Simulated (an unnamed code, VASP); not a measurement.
## One calculation of Si2HC2, two programs

The input INCAR:

```
SYSTEM = Si2HC2
PREC = Accurate
ENCUT = 520
EDIFF = 1E-6
ISMEAR = 0
SIGMA = 0.02
LREAL = Auto
LASPH = .TRUE.
NELM = 100
ALGO = Fast
ISIF = 2
LWAVE = .FALSE.
LCHARG = .FALSE.
LDIPOL = .TRUE.
IDIPOL = 3
DIPOL = 0.5 0.5 0.495
GGA = PE
NBANDS = 94
```

File KPOINTS:

```
regular mesh
0
G
  4 4 1
  0 0 0
```

POSCAR

```
Si2HC2
1.0
    6.1600000000      0.0000000000      0.0000000000
   -3.0800000000      5.3347160000      0.0000000000
    0.0000000000      0.0000000000     25.7900000000
C Si H
16 16 8
Direct
    0.0000000000      0.0000000000      0.3334630000
    0.1666665000      0.3333335000      0.4312380000
    0.3333335000      0.1666665000      0.5297480000
    0.1666665000      0.3333335000      0.6278420000
    0.0000000000      0.5000000000      0.3334630000
    0.1666665000      0.8333335000      0.4312380000
    0.3333335000      0.6666665000      0.5297480000
    0.1666665000      0.8333335000      0.6278420000
    0.5000000000      0.0000000000      0.3334630000
    0.6666665000      0.3333335000      0.4312380000
    0.8333335000      0.1666665000      0.5297480000
    0.6666665000      0.3333335000      0.6278420000
    0.5000000000      0.5000000000      0.3334630000
    0.6666665000      0.8333335000      0.4312380000
    0.8333335000      0.6666665000      0.5297480000
    0.6666665000      0.8333335000      0.6278420000
    0.1666665000      0.3333335000      0.3578910000
    0.3333335000      0.1666665000      0.4560770000
    0.1666665000      0.3333335000      0.5543550000
    0.0000000000      0.0000000000      0.6520310000
    0.1666665000      0.8333335000      0.3578910000
    0.3333335000      0.6666665000      0.4560770000
    0.1666665000      0.8333335000      0.5543550000
    0.0000000000      0.5000000000      0.6520310000
    0.6666665000      0.3333335000      0.3578910000
    0.8333335000      0.1666665000      0.4560770000
    0.6666665000      0.3333335000      0.5543550000
    0.5000000000      0.0000000000      0.6520310000
    0.6666665000      0.8333335000      0.3578910000
    0.8333335000      0.6666665000      0.4560770000
    0.6666665000      0.8333335000      0.5543550000
    0.5000000000      0.5000000000      0.6520310000
    0.0000000000      0.0000000000      0.7226169100
    0.0000000000      0.0000000000      0.2908100000
    0.0000000000      0.5000000000      0.7102090000
    0.0000000000      0.5000000000      0.2908100000
    0.5000000000      0.0000000000      0.7102090000
    0.5000000000      0.0000000000      0.2908100000
    0.5000000000      0.5000000000      0.7102090000
    0.5000000000      0.5000000000      0.2908100000
```

Input for the unnamed code:

```yaml
crystal:
  lattice:
    - [6.16, 0.0, 0.0]
    - [-3.08, 5.334716, 0.0]
    - [0.0, 0.0, 25.79]
  atoms:
    - { symbol: C, position: [0.0, 0.0, 0.333463] }
    - { symbol: Si, position: [0.1666665, 0.3333335, 0.357891] }
    - { symbol: C, position: [0.1666665, 0.3333335, 0.431238] }
    - { symbol: Si, position: [0.3333335, 0.1666665, 0.456077] }
    - { symbol: C, position: [0.3333335, 0.1666665, 0.529748] }
    - { symbol: Si, position: [0.1666665, 0.3333335, 0.554355] }
    - { symbol: C, position: [0.1666665, 0.3333335, 0.627842] }
    - { symbol: Si, position: [0.0, 0.0, 0.652031] }
    - { symbol: H, position: [0.0, 0.0, 0.72261691] }
    - { symbol: H, position: [0.0, 0.0, 0.29081] }
    - { symbol: C, position: [0.0, 0.5, 0.333463] }
    - { symbol: Si, position: [0.1666665, 0.8333335, 0.357891] }
    - { symbol: C, position: [0.1666665, 0.8333335, 0.431238] }
    - { symbol: Si, position: [0.3333335, 0.6666665, 0.456077] }
    - { symbol: C, position: [0.3333335, 0.6666665, 0.529748] }
    - { symbol: Si, position: [0.1666665, 0.8333335, 0.554355] }
    - { symbol: C, position: [0.1666665, 0.8333335, 0.627842] }
    - { symbol: Si, position: [0.0, 0.5, 0.652031] }
    - { symbol: H, position: [0.0, 0.5, 0.710209] }
    - { symbol: H, position: [0.0, 0.5, 0.29081] }
    - { symbol: C, position: [0.5, 0.0, 0.333463] }
    - { symbol: Si, position: [0.6666665, 0.3333335, 0.357891] }
    - { symbol: C, position: [0.6666665, 0.3333335, 0.431238] }
    - { symbol: Si, position: [0.8333335, 0.1666665, 0.456077] }
    - { symbol: C, position: [0.8333335, 0.1666665, 0.529748] }
    - { symbol: Si, position: [0.6666665, 0.3333335, 0.554355] }
    - { symbol: C, position: [0.6666665, 0.3333335, 0.627842] }
    - { symbol: Si, position: [0.5, 0.0, 0.652031] }
    - { symbol: H, position: [0.5, 0.0, 0.710209] }
    - { symbol: H, position: [0.5, 0.0, 0.29081] }
    - { symbol: C, position: [0.5, 0.5, 0.333463] }
    - { symbol: Si, position: [0.6666665, 0.8333335, 0.357891] }
    - { symbol: C, position: [0.6666665, 0.8333335, 0.431238] }
    - { symbol: Si, position: [0.8333335, 0.6666665, 0.456077] }
    - { symbol: C, position: [0.8333335, 0.6666665, 0.529748] }
    - { symbol: Si, position: [0.6666665, 0.8333335, 0.554355] }
    - { symbol: C, position: [0.6666665, 0.8333335, 0.627842] }
    - { symbol: Si, position: [0.5, 0.5, 0.652031] }
    - { symbol: H, position: [0.5, 0.5, 0.710209] }
    - { symbol: H, position: [0.5, 0.5, 0.29081] }
scf:
  occupations: { method: gaussian, width: 0.02 }
output:
  forces: true
hamiltonian:
  xc: pbe
kpoints:
  mp_grid: { grid: [4, 4, 1] }
efield:
  axis: 3
  dipole_correction: true
```

Alike in both runs: task single point; functional PBE; k mesh 4 × 4 × 1; occupations gaussian, width 0.02 eV; no spin polarisation.

|  | VASP | unnamed code |
| --- | --- | --- |
| version | VASP 6.6.1 | unnamed code |
| potentials or method | VASP PAW PBE potentials, release 64 (C, Si, H) | scalar-relativistic, plane waves, PAW |
| plane-wave cutoff (eV) | 520 | 420 |
| valence electrons in the cell | 136 | 136 |

|  | VASP | unnamed code | unnamed code less VASP |
| --- | --- | --- | --- |
| gap on the k mesh at the Fermi level (eV) | 2.47 | 2.47 | +0.001 |
| least direct gap on the mesh (eV) | 2.47 | 2.47 | +0.001 |
| rms of the force components (eV/Å) | 0.358 | 0.356 | -0.0022 |

The unnamed code warned: «structure_snapped_to_symmetry».

As with any semilocal functional, this PBE gap is likely too small.

Run times:

|  | unnamed code | VASP |
| --- | --- | --- |
| wall time | 18 s | not given |
| run on | 4 threads | 1 core |
| processor | AMD EPYC 7R43 (Zen 3) | Intel Xeon Platinum 8488C (Sapphire Rapids) |
| launch command | `dft run input.yaml --threads 4 --pin off --max-ram 10240MiB --backend cpu --events-out ev --progress --plain --runs-dir out` | `mpirun -np 1 vasp_std > vasp.out` |

Each run was timed once on a shared host, so it is rough. A run may also have computed things that aren't shown. The unnamed code was a development build. These times show the scale of the cost.
